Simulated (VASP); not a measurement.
Input of a VASP 6.6.1 run:

The input INCAR:

```
SYSTEM = CaO
ALGO = Normal ; DIPOL = 0.5 0.5 0.500
EDIFF = 1E-6 ; EDIFFG = -0.01
ENCUT = 520 ; GGA = PE
IBRION = 2 ; IDIPOL = 3
ISIF = 2 ; ISMEAR = 0
KPAR = 2 ; LASPH = .TRUE.
LCHARG = .FALSE. ; LDIPOL = .TRUE.
LREAL = .FALSE. ; LWAVE = .FALSE.
NELM = 120 ; NSW = 90
PREC = Accurate ; SIGMA = 0.03
```

KPOINTS

```
k-points
0
G
  8 8 1
  0 0 0
```

POSCAR

```
CaO
1.0
    3.4209260200      0.0000000000      0.0000000000
    0.0000000000      3.4209260200      0.0000000000
    0.0000000000      0.0000000000     21.2568800000
Ca O
4 4
Direct
    0.0000000000      0.0000000000      0.3293051500
    0.5000000000      0.5000000000      0.4431017200
    0.0000000000      0.0000000000      0.5568982800
    0.5000000000      0.5000000000      0.6706948500
    0.5000000000      0.5000000000      0.3293051500
    0.0000000000      0.0000000000      0.4431017200
    0.5000000000      0.5000000000      0.5568982800
    0.0000000000      0.0000000000      0.6706948500
```

Potentials or basis: VASP PAW PBE potentials, release 64 (Ca_sv, O).

Launch:

```sh
$ cat potpaw_PBE.64/Ca_sv/POTCAR potpaw_PBE.64/O/POTCAR > POTCAR
$ mpirun -np 2 vasp_std > vasp.out
```

(1) Predict the band gap on the k mesh.

(2) Predict the energy gained by relaxing.

Answers

(1) 2.87 eV, direct.

(2) 1.8 meV/atom.

The PBE relaxation behind this (8 atoms in its input) took 12 min on 2 MPI ranks of Intel Xeon Platinum 8259CL (Skylake/Cascade Lake). The host was shared with other jobs, which can slow a run.
